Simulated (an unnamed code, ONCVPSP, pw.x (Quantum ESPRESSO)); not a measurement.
# From atom to crystal: ONCV potential for chromium (Cr)

| Property | Result |
| --- | --- |
| Element | chromium (Cr) |
| Generator | ONCVPSP 4.0.1.1 (patched build) |
| Type | optimised norm-conserving Vanderbilt (ONCV) |
| Functional | PBE |
| Relativity | scalar-relativistic |
| Frozen core | [Ne] 3s2 |
| Valence charge | 12 |
| Reference configuration | 3p6 3d5 4s0.75 4p0.25 |
| Partial waves | 4s: rc 3.86 bohr, ncon 4, nbas 7, qcut 2.5 1/bohr, 2 projectors, debl 1.6 Ha; 3p+4p: rc 1.35 bohr, ncon 4, nbas 7, qcut 12.8 1/bohr, 2 projectors; 3d: rc 1.75 bohr, ncon 4, nbas 8, qcut 8.9 1/bohr, 2 projectors, debl 3.7 Ha |
| Local potential | polynomial inside 1.10 bohr (lpopt 5, dvloc0 4 Ha) |
| Core correction | none |

Atomic tests: cutoffs needed: 31 Ha and 46 Ha (the cutoffs (Ha) at which the residual kinetic energy of the hardest occupied pseudo-wave falls to 1 and 0.1 mHa per electron); ghost test: no bound ghost flagged; GHOST(+) flagged for s at 4.1 eV; configuration tests: 2 of 4 tests not solved or not reliable.

Crystal test: bcc Cr in pw.x 7.5, no spin, 16³ k-points, Fermi–Dirac smearing 0.01 Ry, cutoffs 110/440 Ry. The reference is all-electron LAPW (unnamed code) with the same functional, mesh and smearing; V0 and B0 come from Birch–Murnaghan fits to the pressures at five volumes. Errors are pseudo minus all-electron; Δ is the rms difference of the E(V) curves that follow from these fits, minima aligned, over ±6 % about the mean V0. Mesh and smearing are coarse, so the numbers serve the comparison and aren't converged zero-temperature values; the lattice is a test structure that the element need not adopt. Spin polarisation and strong correlation are left out, which matters for this element.

```tsv
V (Å³/atom)	P all-electron (GPa)	P pseudo (GPa)
10.998	14.15	23.42
11.288	6.38	14.66
11.577	-0.44	6.94
11.866	-6.41	0.16
12.156	-11.64	-5.81
```

All-electron: a0 = 2.849 Å (V0 = 11.56 Å³/atom), B0 = 256.7 GPa.

Pseudopotential: mean pressure error (GPa): +7.47; a0 (Å): 2.874; a0 error (%): +0.90; B0 error (%): +1.3; Δ (meV/atom): 18.0. The largest radius (3.86 bohr) exceeds half the bond length (2.33 bohr), so the spheres overlap, which is one possible source of error among others. This is a poor potential for the solid. The generator flags a localised state at positive energy (s at 4 eV). Atomic configuration tests: 2 of 4 tests not solved or not reliable.

Question: At the middle volume, how do free energy and pressure move when the wave cutoff is lowered (ecutrho kept at four times it)?

Answer:

| cutoff (Ry) | shift of F (meV/atom) | shift of P (GPa) |
| --- | --- | --- |
| 50 | +1333.2 | -114.10 |
| 66 | +57.9 | -5.02 |
| 88 | +14.6 | -0.52 |

The run at the middle volume (145 k-points, 9 iterations) took about 26 s on one core of a shared host (Neoverse-V1, 64 threads, 503 GiB, load 24).
